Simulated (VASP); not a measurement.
**LaBi in VASP: one cell, several levels of theory**

Aim: gap, levels, forces and stress of LaBi in the zincblende structure, under -2.5 % biaxial strain in x and y, free along z at fixed geometry. Runs: PBE, r2SCAN. This is a trial cell built on a prototype, not taken from a measured structure, and it needn't be the compound's ground state.

Program: VASP 6.6.1. PAW datasets, plane waves. No spin polarisation and no zero-point or thermal motion; the cell was built from a prototype and may be hypothetical.

### Step 1. Starting point

The cell comes from an earlier relaxation with r2SCAN in another program, then strained, with the atoms relaxed again.

The symmetry is I-4m2 (No. 119, tetragonal); a = 5.094 Å, c = 7.710 Å in the conventional setting, 50.00 Å³ an atom. La has 4 Bi at 3.19 Å; Bi has 4 La at 3.19 Å.

Structure file:

```cif
data_structure
_symmetry_space_group_name_H-M 'P 1'
_symmetry_Int_Tables_number 1
_cell_length_a 5.2756
_cell_length_b 5.2756
_cell_length_c 5.0935
_cell_angle_alpha 61.135
_cell_angle_beta 61.135
_cell_angle_gamma 57.730
_cell_volume 100.01
loop_
_atom_site_label
_atom_site_type_symbol
_atom_site_fract_x
_atom_site_fract_y
_atom_site_fract_z
_atom_site_occupancy
La1 La 0.00000 0.00000 0.00000 1
Bi1 Bi 0.25000 0.25000 0.25000 1
```

### Step 2. PBE

Contents of INCAR:

```
ENCUT = 520.000000
SIGMA = 0.020000
EDIFF = 1.00e-07
GGA = PE
PREC = Accurate
IBRION = -1
ISIF = 2
ISMEAR = -1
NBANDS = 20
NELM = 120
NSW = 0
LASPH = .TRUE.
LCHARG = .TRUE.
LELF = .TRUE.
LWAVE = .FALSE.
LREAL = .FALSE.
```

Contents of KPOINTS:

```
KPOINTS created by Atomic Simulation Environment
0
Gamma
6 6 6
0 0 0
```

Contents of KPOINTS_OPT:

```
special points
7
Reciprocal
0.0000000000 0.0000000000 0.0000000000 1
-0.5000000000 -0.5000000000 0.0000000000 1
-0.3750000000 -0.3750000000 0.2500000000 1
-0.3750000000 0.0000000000 0.3750000000 1
0.0000000000 0.0000000000 0.5000000000 1
-0.5000000000 -0.2500000000 0.2500000000 1
0.4583330000 0.4583330000 0.0000000000 1
```

Contents of POSCAR:

```
La Bi
 1.0000000000000000
     0.0000000000000000    3.6016702679999999    3.8548047713000000
     3.6016702679999999    0.0000000000000000    3.8548047713000000
     3.6016702679999999    3.6016702679999999    0.0000000000000000
 La  Bi
   1   1
Cartesian
  0.0000000000000000  0.0000000000000000  0.0000000000000000
  1.8008351339999999  1.8008351339999999  1.9274023856500000
```

The run uses the recommended PBE PAW datasets (26 valence electrons a neutral cell).

On the command line:

```console
$ mpirun -np 1 vasp_std
```

Standard output, without the iteration lines:

```text
POSCAR found type information on POSCAR LaBi
 POSCAR found :  2 types and       2 ions
 LDA part: xc-table for (Slater+PW92), standard interpolation
 POSCAR, INCAR and KPOINTS ok, starting setup
 FFT: planning ... GRIDC
 FFT: planning ... GRID_SOFT
 FFT: planning ... GRID
 WAVECAR not read
 entering main loop
 Start KPOINTS_OPT (optional k-point list driver)
k-point batch [1-7\7]
```

OSZICAR:

```text
N       E                     dE             d eps       ncg     rms          rms(c)
DAV:   1     0.284864289943E+03    0.28486E+03   -0.11089E+04  1200   0.160E+03
DAV:   2     0.275081531479E+02   -0.25736E+03   -0.24838E+03  1548   0.331E+02
DAV:   3    -0.752195098379E+01   -0.35030E+02   -0.34216E+02  1412   0.165E+02
DAV:   4    -0.100363582282E+02   -0.25144E+01   -0.25046E+01  2228   0.412E+01
DAV:   5    -0.101219710843E+02   -0.85613E-01   -0.85562E-01  1972   0.572E+00    0.318E+00
DAV:   6    -0.987428756088E+01    0.24768E+00   -0.52686E-01  2228   0.320E+00    0.181E+00
DAV:   7    -0.982311500106E+01    0.51173E-01   -0.31875E-01  2236   0.332E+00    0.634E-01
DAV:   8    -0.983163965535E+01   -0.85247E-02   -0.19967E-02  2192   0.119E+00    0.339E-01
DAV:   9    -0.983408398326E+01   -0.24443E-02   -0.46380E-03  1912   0.575E-01    0.688E-02
DAV:  10    -0.983423561426E+01   -0.15163E-03   -0.59753E-04  2136   0.244E-01    0.249E-02
DAV:  11    -0.983433598843E+01   -0.10037E-03   -0.24615E-04  1844   0.105E-01    0.158E-02
DAV:  12    -0.983434928250E+01   -0.13294E-04   -0.43996E-05  2160   0.465E-02    0.319E-03
DAV:  13    -0.983435049803E+01   -0.12155E-05   -0.33943E-06  2044   0.107E-02    0.155E-03
DAV:  14    -0.983435096348E+01   -0.46545E-06   -0.10547E-06  1556   0.766E-03    0.630E-04
DAV:  15    -0.983435089758E+01    0.65899E-07   -0.11895E-07  1540   0.321E-03
   1 F= -.98343509E+01 E0= -.98343509E+01  d E =-.248720E-10
       N       E                     dE             ncg
DAV:   1     0.125784174383E+04   -0.44029E+04      280
DAV:   2    -0.558929345207E+03   -0.18168E+04      400
DAV:   3    -0.794441779003E+03   -0.23551E+03      316
DAV:   4    -0.811421204835E+03   -0.16979E+02      532
DAV:   5    -0.811935410607E+03   -0.51421E+00      432
DAV:   6    -0.811987890746E+03   -0.52480E-01      544
DAV:   7    -0.811989142476E+03   -0.12517E-02      432
DAV:   8    -0.811989259022E+03   -0.11655E-03      528
DAV:   9    -0.811989263826E+03   -0.48036E-05      456
DAV:  10    -0.811989264278E+03   -0.45299E-06      528
DAV:  11    -0.811989264293E+03   -0.14415E-07      368
```

The lines after F= are the extra pass for the points of KPOINTS_OPT, at fixed density; their E is not a total energy.

Parts of OUTCAR:

```text
k-points           NKPTS =     30   k-points in BZ     NKDIM =     30   number of bands    NBANDS=     20

   NELECT =      26.0000    total number of electrons

   dimension x,y,z NGX =    40 NGY =   40 NGZ =   40
   dimension x,y,z NGXF=    80 NGYF=   80 NGZF=   80

  energy-cutoff  :      520.00
  volume of cell :      100.01
      direct lattice vectors                 reciprocal lattice vectors
     0.000000000  3.601670268  3.854804771    -0.138824479  0.138824479  0.129708255
     3.601670268  0.000000000  3.854804771     0.138824479 -0.138824479  0.129708255
     3.601670268  3.601670268  0.000000000     0.138824479  0.138824479 -0.129708255

 k-points in reciprocal lattice and weights: KPOINTS created by Atomic Simulation Env
   0.00000000  0.00000000  0.00000000       0.005
   0.16666667  0.00000000  0.00000000       0.037
   0.33333333  0.00000000  0.00000000       0.037
   0.50000000  0.00000000  0.00000000       0.019
   0.16666667  0.16666667  0.00000000       0.009
   0.33333333  0.16666667  0.00000000       0.037
   0.50000000  0.16666667  0.00000000       0.037
  -0.33333333  0.16666667  0.00000000       0.037
[... 22 more k-points ...]

 E-fermi :   3.9633

 k-point     1 :       0.0000    0.0000    0.0000
  band No.  band energies     occupation
      1     -29.2540      2.00000
      2     -17.4874      2.00000
      3     -17.4874      2.00000
      4     -17.4827      2.00000
      5     -17.4397      2.00000
      6     -17.4370      2.00000
      7     -12.8893      2.00000
      8     -12.8893      2.00000
      9     -12.8799      2.00000
     10      -5.9289      2.00000
     11       2.5300      2.00000
     12       2.6268      2.00000
     13       2.6268      2.00000
     14       4.7605      0.00000
     15       5.4889      0.00000
     16       5.5048      0.00000
     17       5.5048      0.00000
     18       5.5618      0.00000
     19       5.5719      0.00000
     20       5.5720      0.00000

 k-point     2 :       0.1667    0.0000    0.0000
  band No.  band energies     occupation
      1     -29.2533      2.00000
      2     -17.4860      2.00000
      3     -17.4844      2.00000
      4     -17.4782      2.00000
      5     -17.4397      2.00000
      6     -17.4371      2.00000
      7     -12.9276      2.00000
      8     -12.8942      2.00000
      9     -12.8881      2.00000
     10      -5.8419      2.00000
     11       2.3309      2.00000
     12       2.6402      2.00000
     13       2.7235      2.00000
     14       5.1275      0.00000
     15       5.4398      0.00000
     16       5.4936      0.00000
     17       5.4937      0.00000
     18       5.5521      0.00000
     19       5.5601      0.00000
     20       5.5716      0.00000

 k-point     3 :       0.3333    0.0000    0.0000
  band No.  band energies     occupation
      1     -29.2518      2.00000
      2     -17.4832      2.00000
      3     -17.4809      2.00000
      4     -17.4666      2.00000
      5     -17.4395      2.00000
      6     -17.4373      2.00000
      7     -13.0067      2.00000
      8     -12.9039      2.00000
      9     -12.9006      2.00000
     10      -5.6718      2.00000
     11       2.1598      2.00000
     12       2.7533      2.00000
     13       2.9074      2.00000
     14       5.3278      0.00000
     15       5.4155      0.00000
     16       5.4617      0.00000
     17       5.4800      0.00000
     18       5.5539      0.00000
     19       5.5586      0.00000
     20       5.5717      0.00000

 k-point     4 :       0.5000    0.0000    0.0000
  band No.  band energies     occupation
      1     -29.2511      2.00000
      2     -17.4818      2.00000
      3     -17.4794      2.00000
      4     -17.4604      2.00000
      5     -17.4394      2.00000
      6     -17.4374      2.00000
      7     -13.0456      2.00000
      8     -12.9088      2.00000
      9     -12.9068      2.00000
     10      -5.5892      2.00000
     11       2.2018      2.00000
     12       2.7882      2.00000
     13       2.9897      2.00000
     14       5.3430      0.00000
     15       5.4229      0.00000
     16       5.4429      0.00000
     17       5.4527      0.00000
     18       5.5562      0.00000
     19       5.5599      0.00000
     20       5.5721      0.00000

[... the tables of k-points 5 to 30 left out ...]

  Total        0.2270213      0.2270213      0.1412415      0.0000000      0.0000000      0.0000000
  in kB        3.6369466      3.6369466      2.2627297      0.0000000      0.0000000      0.0000000
  external PRESSURE =       3.1788743 kB  Pullay stress =       0.0000000 kB

 POSITION                                       TOTAL-FORCE (eV/Angst)
 -----------------------------------------------------------------------------------
      0.00000      0.00000      0.00000        -0.000000     -0.000000      0.000000
      1.80084      1.80084      1.92740         0.000000      0.000000      0.000000
 -----------------------------------------------------------------------------------
    total drift:                                0.000000      0.000000      0.000000

  FREE ENERGIE OF THE ION-ELECTRON SYSTEM (eV)
  ---------------------------------------------------
  free  energy   TOTEN  =        -9.8343508976 eV

  energy  without entropy=       -9.8343508976  energy(sigma->0) =       -9.83435090
```

Run time: 41 s. Hardware: 1 MPI rank of Intel Xeon 6975P-C, shared host; peak memory 0.3 GiB.

The levels at the points of KPOINTS_OPT are read from vasprun.xml.

Levels at the named points, in eV from the top of band v (v: the last filled band by count, c: the next):

```
point    v−1      v     c   c+1
    Γ  -0.93  -0.93  1.20  1.93
    X   0.00   0.00  1.10  1.85
    U  -0.52  -0.18  1.20  1.88
    K  -0.56  -0.33  1.24  1.88
    L  -0.77  -0.57  1.79  1.87
    W  -1.00  -0.04  1.15  1.86
```

Gap with PBE: 1.10 eV, valence top at X, conduction bottom at (0.46, 0.46, 0.00). Least direct gap: 1.10 eV. Pressure: 0.32 GPa; the forces vanish within 0.01 eV/Å.

Axes a, b and c in the maps are those of this run's conventional cell (a, b, c = 5.094, 5.094, 7.710 Å).

Density in a lattice plane of the grid's cell (edges 5.09 and 7.71 Å, at 0.000 of the third edge), which holds La and Bi.

Values in e/Å³, 12 rows by 8 columns:
```
 1.66  1.12  0.14  0.03  0.02  0.03  0.14  1.12
 0.25  0.13  0.03  0.01  0.01  0.01  0.03  0.13
 0.04  0.03  0.02  0.01  0.01  0.01  0.02  0.03
 0.02  0.02  0.01  0.01  0.01  0.01  0.01  0.02
 0.01  0.01  0.01  0.02  0.02  0.02  0.01  0.01
 0.01  0.01  0.03  0.05  0.07  0.05  0.03  0.01
 0.01  0.02  0.07  0.20  0.31  0.20  0.07  0.02
 0.02  0.05  0.19  1.09  3.16  1.09  0.19  0.05
 0.04  0.08  0.33  3.22 10.17  3.22  0.33  0.08
 0.25  0.19  0.28  1.12  3.16  1.12  0.28  0.19
 1.66  1.08  0.25  0.24  0.31  0.24  0.25  1.08
-0.28  1.67  0.29  0.07  0.07  0.07  0.29  1.67
```
Columns run along the first of these edges and rows up along the second, over one cell in 8 and 12 even steps from the bottom left corner. Atoms in the plane (fractional): La at (0.00, 0.00), Bi at (0.50, 0.25).

ELF in the same plane.

Values, 12 rows by 8 columns:
```
0.84 0.88 0.29 0.04 0.15 0.04 0.29 0.88
0.32 0.19 0.04 0.02 0.02 0.02 0.04 0.19
0.04 0.04 0.04 0.03 0.02 0.03 0.04 0.04
0.06 0.06 0.05 0.03 0.02 0.03 0.05 0.06
0.04 0.04 0.05 0.10 0.15 0.10 0.05 0.04
0.02 0.04 0.22 0.51 0.60 0.51 0.22 0.04
0.04 0.19 0.53 0.58 0.54 0.58 0.53 0.19
0.06 0.37 0.54 0.55 0.39 0.55 0.54 0.37
0.04 0.34 0.53 0.39 0.67 0.39 0.53 0.34
0.32 0.20 0.50 0.57 0.39 0.57 0.50 0.20
0.84 0.77 0.28 0.56 0.54 0.57 0.28 0.77
0.24 0.85 0.40 0.27 0.60 0.27 0.40 0.85
```
Columns run along the first of these edges and rows up along the second, over one cell in 8 and 12 even steps from the bottom left corner. Atoms in the plane (fractional): La at (0.00, 0.00), Bi at (0.50, 0.25).

Both are smooth fields of the valence electrons: close to the nuclei they are not physical.

Outside the cores ELF peaks at 0.64 between the atoms, 1.7 Å from Bi; 0.64 beside Bi, off the lines to its neighbours, 1.7 Å from Bi.

### Step 3. r2SCAN

Contents of INCAR:

```
ENCUT = 520.000000
SIGMA = 0.010000
EDIFF = 1.00e-07
ALGO = Normal
METAGGA = R2SCAN
PREC = Accurate
IBRION = -1
ISIF = 2
ISMEAR = 0
NBANDS = 20
NELM = 120
NSW = 0
LASPH = .TRUE.
LCHARG = .TRUE.
LELF = .TRUE.
LWAVE = .FALSE.
LREAL = .FALSE.
```

KPOINTS is that of step 2.

KPOINTS_OPT is that of step 2.

POSCAR is that of step 2.

On the command line:

```console
$ mpirun -np 1 vasp_std
```

Standard output, without the iteration lines:

```text
POSCAR found type information on POSCAR LaBi
 POSCAR found :  2 types and       2 ions
 -----------------------------------------------------------------------------
|                                                                             |
|                                                                             |
|     You enforced a specific xc type in the INCAR file but a different       |
|     I HOPE YOU KNOW WHAT YOU ARE DOING!                                     |
|                                                                             |
 -----------------------------------------------------------------------------

 LDA part: xc-table for (None), standard interpolation
 POSCAR, INCAR and KPOINTS ok, starting setup
 FFT: planning ... GRIDC
 FFT: planning ... GRID_SOFT
 FFT: planning ... GRID
 WAVECAR not read
 entering main loop
 Start KPOINTS_OPT (optional k-point list driver)
k-point batch [1-7\7]
```

OSZICAR, cut to the lines that bear on the results:

```text
N       E                     dE             d eps       ncg     rms          rms(c)
DAV:   1     0.211333484285E+03    0.21133E+03   -0.11373E+04  1200   0.163E+03
DAV:   2    -0.574084730101E+02   -0.26874E+03   -0.26010E+03  1512   0.347E+02
DAV:   3    -0.938681606237E+02   -0.36460E+02   -0.35990E+02  1460   0.173E+02
DAV:   4    -0.965987341188E+02   -0.27306E+01   -0.27248E+01  2276   0.436E+01
DAV:   5    -0.966963997783E+02   -0.97666E-01   -0.97613E-01  1888   0.599E+00    0.371E+00
DAV:   6    -0.897290073161E+02    0.69674E+01   -0.19667E+00  2064   0.145E+01    0.201E+00
DAV:   7    -0.897577451064E+02   -0.28738E-01   -0.91096E-01  2256   0.524E+00    0.861E-01
DAV:   8    -0.897644154958E+02   -0.66704E-02   -0.45988E-02  2228   0.223E+00    0.545E-01
DAV:   9    -0.897726941054E+02   -0.82786E-02   -0.48551E-02  2328   0.233E+00    0.162E-01
DAV:  10    -0.897718737338E+02    0.82037E-03   -0.48031E-03  1824   0.720E-01    0.702E-02
[... 7 lines left out ...]
   1 F= -.89772021E+02 E0= -.89772021E+02  d E =-.368856E-14
[... 1 lines left out ...]
DAV:   1     0.124867898011E+04   -0.44120E+04      280
DAV:   2    -0.657339496044E+03   -0.19060E+04      404
DAV:   3    -0.904017718006E+03   -0.24668E+03      344
DAV:   4    -0.918605542434E+03   -0.14588E+02      532
DAV:   5    -0.919023729375E+03   -0.41819E+00      456
DAV:   6    -0.919062118991E+03   -0.38390E-01      540
DAV:   7    -0.919063332405E+03   -0.12134E-02      440
DAV:   8    -0.919063473129E+03   -0.14072E-03      532
DAV:   9    -0.919063478846E+03   -0.57175E-05      472
DAV:  10    -0.919063479280E+03   -0.43387E-06      528
DAV:  11    -0.919063479296E+03   -0.15646E-07      400
```

From OUTCAR:

```text
k-points           NKPTS =     30   k-points in BZ     NKDIM =     30   number of bands    NBANDS=     20

   NELECT =      26.0000    total number of electrons

   dimension x,y,z NGX =    40 NGY =   40 NGZ =   40
   dimension x,y,z NGXF=    80 NGYF=   80 NGZF=   80

  energy-cutoff  :      520.00
  volume of cell :      100.01
      direct lattice vectors                 reciprocal lattice vectors
     0.000000000  3.601670268  3.854804771    -0.138824479  0.138824479  0.129708255
     3.601670268  0.000000000  3.854804771     0.138824479 -0.138824479  0.129708255
     3.601670268  3.601670268  0.000000000     0.138824479  0.138824479 -0.129708255

 k-points in reciprocal lattice and weights: KPOINTS created by Atomic Simulation Env
   0.00000000  0.00000000  0.00000000       0.005
   0.16666667  0.00000000  0.00000000       0.037
   0.33333333  0.00000000  0.00000000       0.037
   0.50000000  0.00000000  0.00000000       0.019
   0.16666667  0.16666667  0.00000000       0.009
   0.33333333  0.16666667  0.00000000       0.037
   0.50000000  0.16666667  0.00000000       0.037
  -0.33333333  0.16666667  0.00000000       0.037
[... 22 more k-points ...]

 E-fermi :   3.4474

 k-point     1 :       0.0000    0.0000    0.0000
  band No.  band energies     occupation
      1     -30.4955      2.00000
      2     -18.1110      2.00000
      3     -18.1110      2.00000
      4     -18.1042      2.00000
      5     -18.0553      2.00000
      6     -18.0504      2.00000
      7     -13.6789      2.00000
      8     -13.6789      2.00000
      9     -13.6684      2.00000
     10      -6.3972      2.00000
     11       2.3431      2.00000
     12       2.4410      2.00000
     13       2.4410      2.00000
     14       5.0091      0.00000
     15       5.7854      0.00000
     16       5.8052      0.00000
     17       5.8053      0.00000
     18       5.8768      0.00000
     19       5.8857      0.00000
     20       5.8871      0.00000

 k-point     2 :       0.1667    0.0000    0.0000
  band No.  band energies     occupation
      1     -30.4947      2.00000
      2     -18.1093      2.00000
      3     -18.1072      2.00000
      4     -18.0990      2.00000
      5     -18.0552      2.00000
      6     -18.0505      2.00000
      7     -13.7208      2.00000
      8     -13.6844      2.00000
      9     -13.6774      2.00000
     10      -6.3052      2.00000
     11       2.1677      2.00000
     12       2.4590      2.00000
     13       2.5426      2.00000
     14       5.3762      0.00000
     15       5.6862      0.00000
     16       5.7812      0.00000
     17       5.7921      0.00000
     18       5.8541      0.00000
     19       5.8688      0.00000
     20       5.8856      0.00000

 k-point     3 :       0.3333    0.0000    0.0000
  band No.  band energies     occupation
      1     -30.4930      2.00000
      2     -18.1058      2.00000
      3     -18.1027      2.00000
      4     -18.0852      2.00000
      5     -18.0550      2.00000
      6     -18.0507      2.00000
      7     -13.8074      2.00000
      8     -13.6954      2.00000
      9     -13.6912      2.00000
     10      -6.1253      2.00000
     11       2.0067      2.00000
     12       2.5806      2.00000
     13       2.7387      2.00000
     14       5.5885      0.00000
     15       5.6793      0.00000
     16       5.7364      0.00000
     17       5.7777      0.00000
     18       5.8612      0.00000
     19       5.8643      0.00000
     20       5.8867      0.00000

 k-point     4 :       0.5000    0.0000    0.0000
  band No.  band energies     occupation
      1     -30.4922      2.00000
      2     -18.1041      2.00000
      3     -18.1008      2.00000
      4     -18.0778      2.00000
      5     -18.0549      2.00000
      6     -18.0509      2.00000
      7     -13.8500      2.00000
      8     -13.7009      2.00000
      9     -13.6980      2.00000
     10      -6.0377      2.00000
     11       2.0466      2.00000
     12       2.6209      2.00000
     13       2.8288      2.00000
     14       5.5933      0.00000
     15       5.7101      0.00000
     16       5.7316      0.00000
     17       5.7392      0.00000
     18       5.8653      0.00000
     19       5.8676      0.00000
     20       5.8873      0.00000

[... the tables of k-points 5 to 30 left out ...]

  Total        0.0936820      0.0936820     -0.0571575      0.0000000      0.0000000     -0.0000000
  in kB        1.5008121      1.5008121     -0.9156797      0.0000000      0.0000000     -0.0000000
  external PRESSURE =       0.6953149 kB  Pullay stress =       0.0000000 kB

 POSITION                                       TOTAL-FORCE (eV/Angst)
 -----------------------------------------------------------------------------------
      0.00000      0.00000      0.00000         0.000000      0.000000     -0.000000
      1.80084      1.80084      1.92740        -0.000000     -0.000000      0.000000
 -----------------------------------------------------------------------------------
    total drift:                                0.000000      0.000000      0.000000

  FREE ENERGIE OF THE ION-ELECTRON SYSTEM (eV)
  ---------------------------------------------------
  free  energy   TOTEN  =       -89.7720205751 eV

  energy  without entropy=      -89.7720205751  energy(sigma->0) =      -89.77202058
```

Wall time 2.6 min (1 MPI rank of Intel Xeon 6975P-C, shared host); peak memory 0.3 GiB.

The levels at the points of KPOINTS_OPT are read from vasprun.xml.

Band energies at the special points (eV, zero at the top of v, the last band that the electrons fill by count):

```
point    v−1      v     c   c+1
    Γ  -0.96  -0.96  1.61  2.39
    X   0.00   0.00  1.34  2.28
    U  -0.51  -0.18  1.45  2.32
    K  -0.56  -0.33  1.49  2.32
    L  -0.78  -0.57  2.19  2.31
    W  -0.97  -0.04  1.39  2.27
```

r2SCAN gives a direct gap of 1.34 eV at X. The pressure is 0.07 GPa; the forces vanish within 0.01 eV/Å.

### Step 4. What came out

```
 level  gap (eV)  pressure (GPa)
   PBE      1.10            0.32
r2SCAN      1.34            0.07
```

What this shows: The gap spans 1.10 eV (PBE) to 1.34 eV (r2SCAN). Spin-orbit coupling is left out, though the cell holds Bi (Z = 83); in an element this heavy it can shift bands and gaps by tenths of an eV.
